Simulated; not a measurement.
All numbers below come from DFT PBE, scalar-relativistic, plane waves, PAW. All cells share a 420 eV cutoff and Γ-centred k meshes spaced at most about 0.3 Å⁻¹ (about 0.25 or finer for metals, 2π included). No spin polarisation in the final relaxations.

These are static total energies at zero pressure.

Two relaxed structures of CdTe5:

A.

```
CELL_PARAMETERS angstrom
6.97493 0.00000 0.00000
-3.48746 6.04046 0.00000
0.00000 0.00000 4.91084
ATOMIC_POSITIONS crystal
Cd 0.00000 0.00000 0.00000
Te 0.00000 0.50000 0.50000
Te 0.50000 0.50000 0.50000
Te 0.33333 0.66667 0.00000
Te 0.50000 0.00000 0.50000
Te 0.66667 0.33333 0.00000
```

B.

```
CELL_PARAMETERS angstrom
7.16309 0.00000 0.00000
-3.58154 6.20342 0.00000
0.00000 0.00000 4.19937
ATOMIC_POSITIONS crystal
Cd 0.00000 0.00000 0.00000
Te 0.33333 0.66667 0.00000
Te 0.00000 0.67316 0.50000
Te 0.67316 0.00000 0.50000
Te 0.32684 0.32684 0.50000
Te 0.66667 0.33333 0.00000
```

Question: Which is lower in energy, and by how much?

Answer: B is lower, by 208 meV/atom. A has the CaCu5 type, space group P6/mmm (No. 191), 34.5 Å³/atom and no gap on its mesh; B has space group P-62m (No. 189), 31.1 Å³/atom and no gap. Counting Te atoms around Cd (those within 1.25 times the shortest such distance or 1.15 times the sum of covalent radii; the shortest distance is added where it is long for a bond), A has Cd 18 from 4.0 Å and B has Cd 6. The denser one is the lower, and pressure would at first widen the difference. Even the lower one lies +0.12 eV/atom against the reference forms of the elements (uncorrected), so neither is stable at this level. Both come from invented guesses. A third cell relaxed alike, in R32, lies 50 meV/atom below the lower of the two.

These runs have no spin–orbit coupling, which can matter for Te. Cells relaxed within their symmetry can be saddle points.

B may gain much of its energy by giving Cd a closer bonding environment, though the total energies alone don't separate this from changes in the Te network. The CaCu5 type suits a large electropositive atom in a spacious cage, and Cd is too small for the Te cage in A, where even the nearest contacts at 4.0 Å are far beyond a bond. In B, the Te atoms of the layers at half height shift to form a trigonal prism of 6 around Cd. These contacts are still longer than a normal Cd–Te bond, so the bonding is probably weak.

Neither structure gives Te the short two-centre bonds of its elemental chains. The Te atoms instead share longer contacts in an extended network, which fits the missing gap and suggests why B remains above the elements. The shift connects A continuously to B, but two end-point energies don't show whether a barrier separates them. The R32 cell rules B out as the ground state, and decomposition into CdTe and Te is a stricter test than the elements, since CdTe is a stable compound.

Cost: 3 of the runs behind this (PBE cell relaxation; inputs of 6 atoms) needed 98 s to 2.1 min of wall time each, on one thread of Intel Xeon 6975P-C (Granite Rapids). Launch command: `dft run input.yaml --threads 1 --pin off --max-ram 2560MiB --backend cpu --events-out ev --progress --plain --runs-dir out`. The hosts were shared, so the times are rough. The program was a development build.
